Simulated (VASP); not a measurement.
# Settings for BN: phonons at the zone centre

BN, F-43m (no. 216), 2 atoms in the cell. LDA, zone-centre phonons; PAW potentials N, B (LDA set). VASP 6.6.1.

Wanted: optical modes within 2 cm⁻¹.

Geometry: relaxed with this functional.

POSCAR:
```
BN
1.0
    0.0000000000      1.7912202867      1.7912202867
    1.7912202867      0.0000000000      1.7912202867
    1.7912202867      1.7912202867      0.0000000000
N B
1 1
Direct
    0.2500000000      0.2500000000      0.2500000000
    0.0000000000      0.0000000000      0.0000000000
```

The series start from Plane-wave cutoff (eV): 520; k mesh: 10x10x10; SCF threshold (eV): 1e-7; Precision mode: Accurate; Electronic algorithm: Normal. Each series keeps the choices made before it, and each single choice may use up half of a tolerance.

## Plane-wave cutoff (eV)

| Plane-wave cutoff (eV) | Optical modes, largest deviation (cm⁻¹) | SCF iterations | Time (s) |
|---|---|---|---|
| 320 | 12.4 | 35 | 3.1 |
| 400 | 2.1 | 35 | 6.2 |
| 520 | 0.5 | 35 | 7.5 |
| 600 | 0.7 | 35 | 7.9 |
| 720 (reference) | 0.0 | 35 | 9.4 |

Chosen: 520, the loosest value from which every tighter one stays within half of the tolerance.

## k mesh

| k mesh | Optical modes, largest deviation (cm⁻¹) | SCF iterations | Time (s) |
|---|---|---|---|
| 4x4x4 | 6.0 | 35 | 1.9 |
| 6x6x6 | 0.6 | 35 | 3.2 |
| 8x8x8 | 0.1 | 35 | 4.9 |
| 10x10x10 | 0.0 | 35 | 7.5 |
| 14x14x14 (reference) | 0.0 | 35 | 17 |

Chosen: 6x6x6.

## SCF threshold (eV)

| SCF threshold (eV) | Optical modes, largest deviation (cm⁻¹) | SCF iterations | Time (s) |
|---|---|---|---|
| 1e-6 | 0.0 | 33 | 2.7 |
| 1e-7 | 0.2 | 35 | 3.2 |
| 1e-8 (reference) | 0.0 | 38 | 3.1 |

Chosen: 1e-6.

## Precision mode

| Precision mode | Optical modes, largest deviation (cm⁻¹) | SCF iterations | Time (s) |
|---|---|---|---|
| Accurate | 0.0 | 33 | 2.7 |
| Normal | 0.1 | 33 | 1.4 |
| Single | 0.3 | 33 | 2.5 |

Chosen: Accurate; Normal would be accurate enough too and is faster here.

## Electronic algorithm

| Electronic algorithm | Optical modes, largest deviation (cm⁻¹) | SCF iterations | Time (s) |
|---|---|---|---|
| Normal | 0.0 | 33 | 2.7 |
| Fast | 0.1 | 34 | 2.7 |
| All | 0.1 | 41 | 3.4 |

Chosen: Normal; no other choice that stays within half of the tolerance saves 30 % of the time.

## All choices together

| Input | Optical modes, largest deviation (cm⁻¹) | Time (s) |
|---|---|---|
| program defaults, k mesh 8x8x8 (naive) | 0.2 | 1.5 |
| chosen settings | 1.1 | 2.7 |
| reference settings throughout | 0.0 | 23 |

The tolerance is met.

Values of the reference run: Optical modes: 1068, 1068, 1068 cm⁻¹.

## The input

INCAR:
```
PREC     = Accurate       # precision mode
ENCUT    = 520            # plane-wave cutoff, eV
EDIFF    = 1E-6           # SCF threshold, eV
ISMEAR   = 0              # smearing method
SIGMA    = 0.02           # smearing width, eV
LREAL    = F              # projectors in reciprocal space
LASPH    = T              # aspherical terms in the spheres
ALGO     = Normal         # electronic algorithm
NELM     = 120            # most SCF steps
LWAVE    = F              # write WAVECAR
LCHARG   = F              # write CHGCAR
GGA      = CA             # functional
IBRION   = 6              # ionic algorithm
NFREE    = 2            
POTIM    = 0.015          # step
NSW      = 1              # ionic steps
ISIF     = 2              # what is computed and relaxed
KPAR     = 2             
```

KPOINTS:
```
Automatic mesh
0
Gamma
  6 6 6
  0 0 0
```

Commands:
```
cat potpaw_LDA.64/N/POTCAR potpaw_LDA.64/B/POTCAR > POTCAR
mpirun -np 2 vasp_std > vasp.out
```

The naive input happens to agree within the tolerance here, in 1.5 s.

Limits: the long-range field of polar modes isn't in these frequencies, so the longitudinal modes come out as transverse ones; the cell was relaxed beforehand at a higher cutoff and on a dense mesh; whether these settings would do for relaxing it wasn't tried.

The chosen input took VASP 6.6.1 2.7 s on 2 cores (Intel Xeon 6975P-C (Granite Rapids)), a shared host.

## An input that fails: cutoff far too low

It runs to its end, but against the unchanged starting input it is off by 65.6 cm⁻¹ in the optical modes.

Changes against the starting input:
```
- ENCUT = 520
+ ENCUT = 220
```
